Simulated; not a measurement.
Theory: DFT PBE, scalar-relativistic, plane waves, PAW. Cutoff 420 eV, Γ-centred meshes of about 0.25 Å⁻¹ or finer for metals and 0.3 Å⁻¹ for insulators (2π included), Gaussian smearing. No spin polarisation.

These relaxed cells of Be₃Se₂S both derive from the zinc-blende structure, more or less distorted, and differ in how Se and S are arranged on its sites.

Cell 1.

```
CELL_PARAMETERS angstrom
-1.79535 5.38534 2.53683
1.79535 -5.38534 2.53683
1.79535 5.38534 -2.53683
ATOMIC_POSITIONS crystal
Be 0.40107 0.24117 0.15990
Be 0.08127 0.24117 0.84010
Be 0.76729 0.26729 0.50000
Se 0.33479 0.00024 0.33455
Se 0.66569 0.00024 0.66545
S 0.99988 0.99988 0.00000
```

Cell 2.

```
CELL_PARAMETERS angstrom
3.59299 0.00000 0.00000
-1.79649 3.11162 0.00000
0.00000 0.00000 8.79503
ATOMIC_POSITIONS crystal
Be 0.33333 0.66667 0.92647
Be 0.00000 0.00000 0.23996
Be 0.66667 0.33333 0.58327
Se 0.33333 0.66667 0.67108
Se 0.66667 0.33333 0.32896
S 0.00000 0.00000 0.00027
```

Task: Which of the two orders is favoured, and by what margin per atom?

Result: Cell 1 (Imm2) is lower; cell 2 (P3m1) lies 8 meV/atom higher. Cell 1, 16.4 Å³/atom, gap 2.68 eV on its mesh: around Be on a site of symmetry m lie 1 S at 2.11 Å and 3 Se at 2.23–2.24 Å; around Be on a site of symmetry mm2 lie 2 S at 2.15 Å and 2 Se at 2.24 Å; Se has 4 Be at 2.23–2.24 Å; S is surrounded by 4 Be at 2.11–2.15 Å. Cell 2, 16.4 Å³/atom, gap 2.61 eV on its mesh: Be on its first site is surrounded by 3 S at 2.17 Å and 1 Se at 2.25 Å; Be on its second site has 1 S at 2.11 Å and 3 Se at 2.22 Å; Se on its first site has 4 Be at 2.21–2.25 Å; S has 4 Be at 2.11–2.17 Å; 2 more sites not described.

Kohn–Sham gaps at this level usually fall short of measured ones. With atoms moved at random, cell 1 came back. Cell 2 had no clear such test and can be a saddle point. Other orderings may lie lower.

Wall time of the runs, where recorded: PBE cell relaxation (2 runs, 6 atoms), 13 to 53 s each on one thread; PBE phonon run, 6.5 min on 3 threads. They ran on Intel Xeon 6975P-C (Granite Rapids). Launch command of the longest: `dft run input.yaml --threads 3 --pin off --max-ram 7680MiB --backend cpu --events-out ev --progress --plain --runs-dir out`. Each time covers all that its run computed. The hosts were shared, so the times are rough. The program was a development build.
